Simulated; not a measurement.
**SnFCl: the band gap up the ladder of functionals**

An exercise on one series of results from a longer session: the logs are not shown, and one member is left open.

Code: an electronic-structure code. PAW datasets, plane waves. These are computed values for a spin-unpolarised cell that may be hypothetical; none is a measurement.

## The cell

The cell was relaxed beforehand with r2SCAN.

The sheet's in-plane cell has a = 3.802 Å, b = 3.802 Å (γ = 120.0°), and its outermost atoms lie 2.93 Å apart along the normal. Around Sn lie 3 F at 2.46 Å and 3 Cl at 2.86 Å; around F lie 3 Sn at 2.46 Å and 1 Cl at 2.93 Å; around Cl lie 3 Sn at 2.86 Å and 1 F at 2.93 Å.

Structure file:

```
CELL_PARAMETERS angstrom
3.80193 0.00000 0.00000
-1.90096 3.29257 0.00000
0.00000 0.00000 29.21361
ATOMIC_POSITIONS crystal
Sn 0.33333 0.66667 0.31637
F 0.66667 0.33333 0.35401
Cl 0.66667 0.33333 0.25384
```
Periodic in the plane only; c spans the vacuum.

Set-up of the first run:

Contents of input.yaml:

```yaml
crystal:
  lattice:
    - [3.8019270615, 0.0, 0.0]
    - [-1.9009635307, 3.2925654186, 0.0]
    - [0.0, 0.0, 29.2136093608]
  atoms:
    - { symbol: Sn, position: [0.3333333333, 0.6666666667, 0.3163698395] }
    - { symbol: F, position: [0.6666666667, 0.3333333333, 0.3540131215] }
    - { symbol: Cl, position: [0.6666666667, 0.3333333333, 0.2538438153] }
  periodic: [true, true, false]
kpoints:
  mp_grid: { grid: [12, 12, 1] }
  band_path:
    path:
      - [0, 0, 0]
      - [0.5, 0, 0]
      - [0.3333333333333, 0.3333333333333, 0]
      - [0, 0, 0]
    npoints: 10
hamiltonian:
  xc: pbe
scf:
  occupations: { method: fermi_dirac, width: 0.02 }
  n_extra_bands: 4
output:
  forces: true
  stress: true
  eigenvalues: true
```

On the command line:

```
$ dft run input.yaml --threads 4 --pin off --max-ram 5529MiB --backend cpu --events-out ev --progress --plain --runs-dir out
```

Steps of the session up to this table: Band structure with PBE; r2SCAN; HSE06 at the same geometry; PBE+SOC; Single point with PBE0; LDA; HSE06+SOC; Hartree-Fock at the same geometry; r2SCANh.

One table of the session follows, with a row left open; its other results are not shown here.

```
       level  gap (eV)
         PBE      2.61
      r2SCAN      2.82
       HSE06         ?
     PBE+SOC      2.56
        PBE0      4.12
         LDA      2.56
   HSE06+SOC      3.36
Hartree-Fock      9.05
     r2SCANh      3.40
```

**Question.** Estimate the row for HSE06.

**Answer.** gap (eV): 3.41. In the column «gap (eV)» it lies between r2SCANh (3.40) and PBE0 (4.12).

Meshes: PBE 12×12×1, r2SCAN 12×12×1, HSE06 6×6×1, PBE+SOC 12×12×1, PBE0 6×6×1, LDA 12×12×1, HSE06+SOC 6×6×1, Hartree-Fock 6×6×1, r2SCANh 6×6×1

The gap runs from 2.56 eV (LDA) to 9.05 eV (Hartree-Fock). PBE reaches 76 % of the HSE06 value, and r2SCAN 83 %. PBE0 lies 0.71 eV above HSE06, which differs from it by screening the long-range exchange.

Caveats from the session: Warnings in the runs' records: stress exchange threshold loose, stress scf threshold loose, xc potential rough in thin density.

Time and hardware: 9 timed runs behind this (inputs of 3 atoms) needed 6.5 s to 13 min of wall time each (median 2.9 min), on 4 threads of Intel Xeon Platinum 8259CL (Skylake/Cascade Lake). Among them: LDA single point, 6.5 s; PBE band structure, 7.3 s; r2SCAN single point, 15 s; PBE0 single point, 2.9 min; HSE06 single point, 3 min; r2SCANh single point, 3.2 min. The times give a sense of scale, and aren't a controlled comparison. The hosts were shared, so the times are rough. The program was a development build.
